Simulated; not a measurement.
# YN: a single-point run

Wanted: a converged single-point run for YN, and a check of what comes out. The structure is shown as the input types it. The cell is built on a prototype (zincblende) and needn't be the phase found in nature.

Program: an electronic-structure code. Level of theory: density functional or hybrid calculation with the settings of its input, plane waves (as first typed). These are calculated values, not measurements.

4 further runs of the same task are left out: 4 that didn't finish.

**1. Starting point**

Symmetry: F-43m, No. 216, cubic system. Conventional cell: a = 5.267 Å, b = 5.267 Å, c = 5.267 Å, α = 90.00°, β = 90.00°, γ = 90.00°. Y (site symmetry -43m) has 4 N at 2.28 Å as nearest neighbours. N (site symmetry -43m) has 4 Y at 2.28 Å as nearest neighbours.

Structure file:

```xyz
2
Lattice="0.0000 2.6337 2.6337 2.6337 0.0000 2.6337 2.6337 2.6337 0.0000" Properties=species:S:1:pos:R:3 pbc="T T T"
Y     0.0000    0.0000    0.0000
N     1.3169    1.3169    1.3169
```

**2. The calculation**

The input, input.yaml:

```yaml
crystal:
  lattice:
    - [0.0, 2.6337218759, 2.6337218759]
    - [2.6337218759, 0.0, 2.6337218759]
    - [2.6337218759, 2.6337218759, 0.0]
  atoms:
    - { symbol: "Y", position: [0.0, 0.0, 0.0] }
    - { symbol: "N", position: [0.25, 0.25, 0.25] }
kpoints:
  mp_grid: { grid: [4, 4, 4] }
hamiltonian:
  xc: hse06
scf:
  occupations: { method: fixed }
  n_extra_bands: 4
  max_iter: 95
output:
  forces: true
  stress: true
  eigenvalues: true
basis:
  ecutwfc: 40
```

Command:

```
> dft run input.yaml --threads 4 --pin off --max-ram 3686MiB --backend cpu --events-out ev --progress --plain --runs-dir out
```

Q: Will this input give a usable result? If not, why, and what should change?

This run ends as converged, with warnings (cutoff below recommended, metallic iterate, stress exchange threshold loose). Its log warns: «basis.ecutwfc = 40 eV is below the records' recommended 420 eV ...»

Look at the input: basis.ecutwfc is 40. With so few plane waves the basis is incomplete by a wide margin. The potentials' recommended cutoff is 420 eV.

To check: delete basis.ecutwfc (the default then holds).

Time and hardware: of two timed runs behind this (inputs of 2 atoms), the shorter took 1.3 s of wall time and the longer 3.4 s, on 4 threads of Arm Neoverse V2. Of these: HSE06 single point, 3.4 s. The hosts were shared, so the times are rough. The program was a development build.
